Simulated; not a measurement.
AgNbO3 (cubic perovskite), relaxed with r2SCAN. It is cubic, Pm-3m (No. 221); a = 3.961 Å in the conventional setting, 12.43 Å³ an atom. Ag is surrounded by 12 O at 2.80 Å; Nb is surrounded by 6 O at 1.98 Å; O is surrounded by 2 Nb at 1.98 Å and 4 Ag at 2.80 Å.

The axes x, y and z are those of this cell:
```yaml
crystal:
  lattice:
    - [3.96146, 0.00000, 0.00000]
    - [0.00000, 3.96146, 0.00000]
    - [0.00000, 0.00000, 3.96146]
  atoms:
    - { symbol: Ag, position: [0.00000, 0.00000, 0.00000] }
    - { symbol: Nb, position: [0.50000, 0.50000, 0.50000] }
    - { symbol: O, position: [0.50000, 0.50000, 0.00000] }
    - { symbol: O, position: [0.50000, 0.00000, 0.50000] }
    - { symbol: O, position: [0.00000, 0.50000, 0.50000] }
```

Unstrained: The PBE gap is indirect, 1.453 eV (M to X), below the direct gap of 1.640 eV at X. r2SCAN gives an indirect gap of 1.805 eV, from M to X; the least direct gap is 1.990 eV at X. The HSE06 gap is indirect, 2.700 eV (M to X), below the direct gap of 3.006 eV at X. Meshes: PBE 6×6×6, r2SCAN 6×6×6, HSE06 4×4×4. Strains are changes of length per length, and xy shears are angles. After each strain the atoms were relaxed again with r2SCAN within the symmetry that the strain leaves, so tilts or polar shifts that break it weren't tested; points keep the names that they have in the unstrained zone. No spin polarisation and no zero-point or thermal motion; the cell was built from a prototype and may be hypothetical.

Problem. Estimate what isotropic -2.0 % on every length does to the gap.

Solution. PBE: the gap goes from 1.453 to 1.531 eV (+0.078 eV). r2SCAN: the gap goes from 1.805 to 1.901 eV (+0.096 eV). HSE06: the gap goes from 2.700 to 2.818 eV (+0.118 eV). The r2SCAN energy rises by 31.6 meV an atom.

Problem. Estimate what xy shear, engineering strain (angle) +0.5 % does to the gap.

Solution. PBE: the gap goes from 1.453 to 1.452 eV (-0.001 eV). r2SCAN: the gap goes from 1.805 to 1.804 eV (-0.001 eV). HSE06: the gap goes from 2.700 to 2.699 eV (-0.001 eV). The r2SCAN energy rises by 0.1 meV an atom.

Problem. Apply isotropic -1.5 % on every length. How far does the gap move, against the unstrained cell?

Solution. PBE: the gap goes from 1.453 to 1.512 eV (+0.059 eV). r2SCAN: the gap goes from 1.805 to 1.878 eV (+0.073 eV). HSE06: the gap goes from 2.700 to 2.789 eV (+0.089 eV). The r2SCAN energy rises by 17.4 meV an atom.

Problem. For epitaxial -3.0 % in the xy plane, how far does the free direction move, and what happens to the gap?

Solution. The normal strain at zero normal stress is +1.69 %, 0.56 of the in-plane strain with the sign turned. PBE: the gap goes from 1.453 to 1.407 eV (-0.046 eV); the edges move from M → X to X → X [(0, 0, -1/2)]. r2SCAN: the gap goes from 1.805 to 1.753 eV (-0.052 eV); the edges move from M → X to X → X [(0, 0, -1/2)]. HSE06: the gap goes from 2.700 to 2.739 eV (+0.039 eV).

The runs are scalar-relativistic, without spin-orbit coupling.

The meshes of the hybrids are coarse, so their gaps aren't converged to the digits shown.

Wall time of the runs with 5 atoms in the input: PBE single point (5 runs), 0.57 to 1.2 s each; r2SCAN single point (5 runs), 1.2 to 2.4 s each; HSE06 single point (5 runs), 13 to 17 s each. They ran on 2 threads (processor not recorded). Launch command: `dft run input.yaml --threads 2 --pin off --max-ram 2211MiB --backend cpu --events-out ev --progress --plain --runs-dir out`. This isn't a like-for-like benchmark. The program was a development build.
